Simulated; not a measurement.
Relaxing SnO₃

Method: DFT PBE, scalar-relativistic, plane waves, PAW. Cutoff 420 eV, Γ-centred k mesh, Gaussian smearing, no spin polarisation in the final step.

SnO₃ was placed on the anti-Na3As structure type (P6_3/mmc, No. 194), with Sn in place of As, O in place of Na, at a guessed volume.

```xyz
8
Lattice="4.1978 0.0000 0.0000 -2.0989 3.6354 0.0000 0.0000 0.0000 7.3337" Properties=species:S:1:pos:R:3 pbc="T T T"
Sn    0.0000    2.4236    1.8334
Sn    2.0989    1.2118    5.5003
O     0.0000    0.0000    1.8334
O     0.0000    0.0000    5.5003
O     0.0000    2.4236    4.2778
O     2.0989    1.2118    0.6109
O     0.0000    2.4236    6.7228
O     2.0989    1.2118    3.0560
```

Cell and atoms relax at zero pressure; the relaxation can't lower the symmetry of the start. After a coarse first stage the cell is made exact in the group found at 0.06 Å.

Formation energies are uncorrected and refer to the elements' standard structures at the same level (O₂ as a molecule).

Question: What does it relax into?

Answer: It keeps P6_3/mmc (No. 194), but not the shape of the type it started on. Conventional cell: a = 3.679 Å, c = 7.912 Å. Around Sn lie 5 O at 2.04–2.12 Å; O on Wyckoff site b (2 atoms of the primitive cell) is coordinated by 3 Sn at 2.12 Å; O on Wyckoff site f (4 atoms of the primitive cell) has 1 Sn at 2.04 Å and 3 O at 2.13 Å.

```xyz
8
Lattice="3.6787 0.0000 0.0000 -1.8393 3.1858 0.0000 0.0000 0.0000 7.9122" Properties=species:S:1:pos:R:3 pbc="T T T"
Sn    0.0000    2.1239    1.9781
Sn    1.8393    1.0619    5.9342
O     0.0000    0.0000    1.9781
O     0.0000    0.0000    5.9342
O     0.0000    2.1239    4.0174
O     1.8393    1.0619    0.0613
O     0.0000    2.1239    7.8509
O     1.8393    1.0619    3.8948
```

Question: What are its volume, energy, density and gap?

Answer: The volume per atom is 11.59 Å³, the density is 5.97 g/cm³ and the energy over the elements is -0.35 eV/atom. The gap on the 12×12×6 mesh is 0 eV (a metal).

The final run used a 12×12×6 mesh on its 8-atom cell and 0.10 eV smearing. The k mesh leaves about 4 meV/atom of noise in metals. A structure relaxed within its symmetry needn't be a true minimum. The steps took about 100 core-seconds in all.

Cost: 3 runs of about 1.7 core-minutes in all, on Arm Neoverse V2 (shared hosts).